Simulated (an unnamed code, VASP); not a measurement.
**One calculation of SrTe, two programs**

```
Sr Te
1.0
     0.02328    3.72483    3.72483
     3.72483    0.02328    3.72483
     3.74811    3.74811    0.00000
Sr Te
1 1
Direct
  0.00137 0.00137 0.99863
  0.24863 0.24863 0.25137
```

Change from the starting cell: shear_xy strain +1.2%.

Alike in both runs: task single point; functional PBE; k mesh 6 × 6 × 6; occupations fermi-dirac, width 0.02 eV; no spin polarisation.

|  | VASP | unnamed code |
| --- | --- | --- |
| version | VASP 6.6.1 | unnamed code |
| potentials or method | VASP PAW PBE potentials, release 64 (Sr_sv, Te) | plane waves, PAW |
| plane-wave cutoff (eV) | 520 | 420 |
| valence electrons in the cell | 16 | 26 |

|  | VASP | unnamed code | unnamed code less VASP |
| --- | --- | --- | --- |
| gap on the k mesh at the Fermi level (eV) | 2.74 | 2.74 | -0.001 |
| pressure (GPa) | 0.2 | 0.2 | -0.06 |
| largest component of the traceless stress (GPa) | 0.06 | 0.06 | 0.000 |

The functional is the same, so the differences come from potentials, cutoffs and numerics. The two sets of potentials don't hold the same shells in valence.

Caveats: spin-orbit coupling is left out, which moves the levels of the heavy elements. A k mesh can miss the band edges.
